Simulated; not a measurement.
All numbers below come from DFT PBE, scalar-relativistic, plane waves, PAW. All cells share a 420 eV cutoff and Γ-centred k meshes spaced about 0.3 Å⁻¹ or finer (0.25 for metals, 2π included). No spin polarisation.

These are static total energies at zero pressure.

Two forms of ZrH2Cl4 were relaxed alike.

1.

```
Zr H Cl
1.0
     9.36730    0.00000    0.00000
     0.00000    8.27080    0.00000
    -1.05798    0.00000    6.26650
Zr H Cl
2 4 8
Direct
  0.00000 0.14957 0.25000
  0.00000 0.85043 0.75000
  0.52819 0.13201 0.79946
  0.47181 0.13201 0.70054
  0.47181 0.86799 0.20054
  0.52819 0.86799 0.29946
  0.83140 0.33109 0.07131
  0.16859 0.33109 0.42869
  0.85162 0.09624 0.53742
  0.14838 0.09624 0.96258
  0.16859 0.66890 0.92869
  0.83140 0.66890 0.57131
  0.14838 0.90376 0.46258
  0.85162 0.90376 0.03742
```

2.

```
Zr H Cl
1.0
    -2.61509    2.61509    6.66679
     2.61509   -2.61509    6.66679
     2.61509    2.61509   -6.66679
Zr H Cl
1 2 4
Direct
  0.00000 0.00000 0.00000
  0.47217 0.47217 0.00000
  0.52783 0.52783 0.00000
  0.17727 0.17727 0.00000
  0.82273 0.82273 0.00000
  0.50000 0.00000 0.50000
  0.00000 0.50000 0.50000
```

Question: Which would you expect to be lower, and how large is the difference?

Answer: Cell 1 is lower, by 186 meV/atom. Cell 1 has space group P2/c (No. 13), 34.7 Å³/atom and a gap of 3.77 eV on its mesh; cell 2 has space group I4/mmm (No. 139), 26.1 Å³/atom and a gap of 1.93 eV. Cell 1 and cell 2 both hold H–H pairs as short as in free H₂ molecules. In cell 1, Zr is surrounded by 2 Cl at 2.33 Å, 2 Cl at 2.51 Å and 2 Cl at 2.70 Å; H has 1 H at 0.75 Å; Cl on its first site has 1 Zr at 2.33 Å; 1 more site not described. In cell 2, Zr is surrounded by 2 Cl at 2.36 Å and 4 Cl at 2.62 Å; around H lie 1 H at 0.74 Å and 4 Cl at 2.64 Å; around Cl on a site of symmetry 4mm lies 1 Zr at 2.36 Å; 1 more site not described. Both come from trial cells of a structure search.

Weakly bound directions are ill-defined at this level, which has no dispersion term (P2/c, I4/mmm), and this can change margins and order among such cells. Kohn–Sham gaps at this level usually fall short of measured ones. With hydrogen, zero-point motion can shift such differences by 10 meV/atom or more. With atoms moved at random, cell 1 came back. Cell 2 had no clear such test and can be a saddle point.

Wall time of the runs, where recorded: PBE cell relaxation (2 runs, 7 to 14 atoms), 33 s to 11 min each on one thread; PBE phonon run, 11 min on 3 threads. They ran on Arm Neoverse V2. Launch command of the longest: `dft run input.yaml --threads 3 --pin off --max-ram 7680MiB --backend cpu --events-out ev --progress --plain --runs-dir out`. The times give a sense of scale, and aren't a controlled comparison. The hosts were shared, and the program was a development build.
